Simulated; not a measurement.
# KPd$_{2}$S$_{3}$: input and output

Input file of the program:

```yaml
crystal:
  lattice:
    - [3.117231, 5.744525, -0.092019]
    - [-3.706988, 6.085021, -0.155274]
    - [-3.44521, 1.994688, 7.202787]
  atoms:
    - { symbol: Pd, position: [0.007932, 0.513829, 0.000834] }
    - { symbol: Pd, position: [0.489287, 0.023388, 0.989684] }
    - { symbol: Pd, position: [0.483483, 0.495925, 0.006047] }
    - { symbol: Pd, position: [0.982946, 0.009917, 0.011323] }
    - { symbol: K, position: [0.14264, 0.692782, 0.502738] }
    - { symbol: K, position: [0.829843, 0.329889, 0.504191] }
    - { symbol: S, position: [0.095808, 0.787368, 0.831823] }
    - { symbol: S, position: [0.134542, 0.261708, 0.859673] }
    - { symbol: S, position: [0.620684, 0.245049, 0.856343] }
    - { symbol: S, position: [0.894917, 0.250722, 0.150426] }
    - { symbol: S, position: [0.42551, 0.690709, 0.164079] }
    - { symbol: S, position: [0.878949, 0.745125, 0.130581] }
kpoints:
  mp_grid: { grid: [4, 4, 3], shift: [0.0, 0.0, 0.5] }
magnetization:
  spin_polarized: false
scf:
  occupations: { method: fermi_dirac }
  lower_state_search: "off"
  max_iter: 200
hamiltonian:
  pseudopotentials: { kind: paw }
  xc: lda
basis:
  ecutwfc: 420
  fft_grid_basis: typed
output:
  forces: true
  stress: true
  eigenvalues: true
  populations: true
  elf: true
  write_potential: true
  volumetric_format: npy
  dos:
    e_range: [-12, 8]
    de: 0.05
    projected: { site_lists: { K: [K], Pd: [Pd], S: [S] } }
checkpoint:
  read: saved_state
```

The run starts from an earlier solution of this cell. 

Excerpt of what it printed:

```
Pseudopotentials: kind: paw
Pseudopotential: Pd, paw, valence charge 18, recommended cutoff 420 eV (normal), Pd.paw
Pseudopotential: K, paw, valence charge 9, recommended cutoff 420 eV (normal), K.paw
Pseudopotential: S, paw, valence charge 6, recommended cutoff 420 eV (normal), S.paw
Functional definition: SPW92
  exchange = slater_x
  correlation = pw_c
Crystal: 12 atoms, lattice volume = 292.798 Å³
Basis set: ecut = 420 eV, 5709 PW (Γ)
Bands: 76, of which v1, the nominal top of the filled ones, is band 63 counted from 1 (62 counted from 0)
Symmetry: 1 space group operations
Space group: P1 (ITA 1), of the structure as read, at distance tolerance 6.6e-5 Å
k-points: 26 of 48 (time reversal used)
Initial density: read from a saved state, or passed on in memory by an earlier SCF of this step, an earlier step, the calling program or the single point that the run made first
Functional: x = slater, c = lda
Free energy (F): -35592.8510 eV
Harris-Foulkes:  -35592.8510 eV  (|F-HF|=1.05e-8)
Internal energy: -35592.8327 eV  (E = F + TS)
E sigma→0 (E₀):  -35592.8418 eV
Entropy (-TS):   -0.0183 eV (-1.524 meV/atom)
Fermi energy:    6.9847 eV
--- Per-component energies (eV) ---
  E_band       = -1721.4399
  E_kinetic    = 3236.5659
  E_local      = -20458.2919  (includes V_loc(G=0)·N_el)
  E_nonlocal   = 1096.1162
  E_hartree    = 8770.1243
  E_xc         = -1525.8414
  E_vxc        = -1713.9869  (∫ρ·V_xc dr)
  E_paw        = -19389.8893  (= ΣΔE_a)
  E_vpaw       = -1422.0817  (= ΣTr[D̂ρ^β])
  E_aug_tail   = 0.0008  (compensation charges beyond the density's cutoff)
  E_ewald      = -7325.7743
  E_core_change = 4.1571  (= ΣΔE_core)
  E_smearing   = -0.0183  (= −TS)
--- Stress (GPa, compression-positive) ---
       12.1169       3.8967       3.0023
        3.8967      10.0789       0.6919
        3.0023       0.6919       4.9976
  P = ⅓ Tr σ = 9.0645 GPa (90.645 kbar)
--- Löwdin populations: 12 sites ---
  site symbol       q [e]
     0     Pd     17.1322
     1     Pd     17.0890
     2     Pd     17.1204
     3     Pd     16.8616
     4      K      8.3161
     5      K      8.3210
     6      S      6.6839
     7      S      6.6385
     8      S      6.5406
     9      S      6.6487
    10      S      6.7459
    11      S      6.5858
  spilling = 0.0104 (of n_electrons = 126.0000)
```

Origin: a cell with some sites substituted, so it need not be a known compound. Caveats: atoms or cell far from equilibrium.

The run behind this (12 atoms in its input) took 79 s on 2 threads (processor not recorded). The program was a development build.
